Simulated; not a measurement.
Level of theory: DFT PBE, scalar-relativistic, plane waves, PAW. All cells share a 420 eV cutoff and Γ-centred k meshes spaced at most about 0.3 Å⁻¹ (about 0.25 or finer for metals, 2π included). No spin polarisation.

All energies are static (0 K, no zero-point motion).

Problem. Order these relaxed structures of Ca₃ZrN₃ by energy, lowest first, with the energy over the lowest of them.
A. Space group P3m1 (No. 156), trigonal, a = 6.713 Å, c = 3.112 Å. Ca has 4 N at 2.41–2.55 Å, 4 Ca at 3.11–3.12 Å and 2 Zr at 3.43 Å; around Zr lie 3 N at 2.08 Å, 3 N at 2.82 Å, 2 Zr at 3.11 Å and 6 Ca at 3.43 Å; N has 1 Zr at 2.08 Å and 4 Ca at 2.41–2.55 Å.
B. Space group P6_3/m (No. 176), hexagonal, a = 7.946 Å, c = 4.980 Å. Around Ca lie 4 N at 2.39–2.51 Å, 4 Ca at 3.36 Å, 2 Zr at 3.43 Å and 1 Zr at 3.76 Å; Zr has 3 N at 2.06 Å, 6 Ca at 3.43 Å and 3 Ca at 3.76 Å; N is surrounded by 1 Zr at 2.06 Å and 4 Ca at 2.39–2.51 Å.
C. Space group Pm-3m (No. 221), cubic, a = 4.795 Å. Ca is surrounded by 4 N at 2.40 Å, 4 Zr at 3.39 Å and 8 Ca at 3.39 Å; around Zr lie 6 N at 2.40 Å and 12 Ca at 3.39 Å; around N lie 2 Zr at 2.40 Å and 4 Ca at 2.40 Å.

Solution. C (0 meV/atom), B (45 meV/atom), A (170 meV/atom). Counting N atoms around Ca and Zr (those within 1.25 times the shortest such distance or 1.15 times the sum of covalent radii; a plus sign parts nearer from farther groups): C has Ca 4, Zr 6; B has Ca 4, Zr 3; A has Ca 4, Zr 3+3. All come from invented guesses.

A magnetic state wasn't ruled out in cells without spin, among them Pm-3m, P3m1. Cells relaxed within their symmetry can be saddle points. Some structure types and database cells were kept out of the candidates from the start, so a known form may be missing.
